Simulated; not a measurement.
A crystal relaxed with r2SCAN in a plane-wave code has space group P-4m2 (No. 115) and a = 3.868 Å, c = 5.459 Å.

```json
{"atom": "Al", "site": "1a", "x": "0.0000", "y": "0.0000", "z": "0.0000"}
{"atom": "Xx", "site": "2g", "x": "0.0000", "y": "0.5000", "z": "0.2498"}
{"atom": "Ga", "site": "1c", "x": "0.5000", "y": "0.5000", "z": "0.5000"}
```

With r2SCAN the valence top lies at Γ and the conduction bottom at M–Γ (0.07 of the way from M), 1.89 eV higher; the smallest vertical gap, at Γ, is 1.98 eV. The HSE06 gap is indirect, 2.29 eV (Γ to M–Γ (0.07 of the way from M)), below the direct gap of 2.35 eV at Γ. PBE gives an indirect gap of 1.61 eV, from Γ to M–Γ (0.10 of the way from M); the least direct gap is 1.68 eV at Γ–Z (0.10 of the way from Γ). Meshes: r2SCAN 6×6×6, HSE06 4×4×4, PBE 6×6×6. r2SCAN's ε∞ is 8.3 along all three axes, to this precision.

**Question.** Which element is Xx?
A. P
B. Sb
C. As
D. Bi

**Answer.** A. Xx is P: AlGaP2 as one 4-atom ordering (P-4m2) on the zincblende lattice. Al has 4 P at 2.37 Å; P has 2 Al at 2.37 Å and 2 Ga at 2.37 Å; Ga has 4 P at 2.37 Å.

The calculation is spin-unpolarised, and the structure need not be a phase that has been made.

Where an edge lies off the special points, it is a point of the mesh or the k point where a search put PBE's edge or least direct gap, reused for the other functionals, whose own edges may lie a little apart; PBE's own value is read along its path and can be a few hundredths of an eV high.

The meshes of the hybrids are coarse, so their gaps aren't converged to the digits shown.

Cost: 7 timed runs behind this (inputs of 4 atoms) took 8.2 s to 2 min of wall time each (median 26 s), on 2 threads (processor not recorded). For example: PBE band structure, 8.2 s; r2SCAN single point, 11 s; PBE relaxation, 18 s; r2SCAN relaxation, 26 s; HSE06 single point, 72 s. Launch command: `dft run input.yaml --threads 2 --pin off --max-ram 2211MiB --backend cpu --events-out ev --progress --plain --runs-dir out`. This isn't a like-for-like benchmark. The program was a development build.
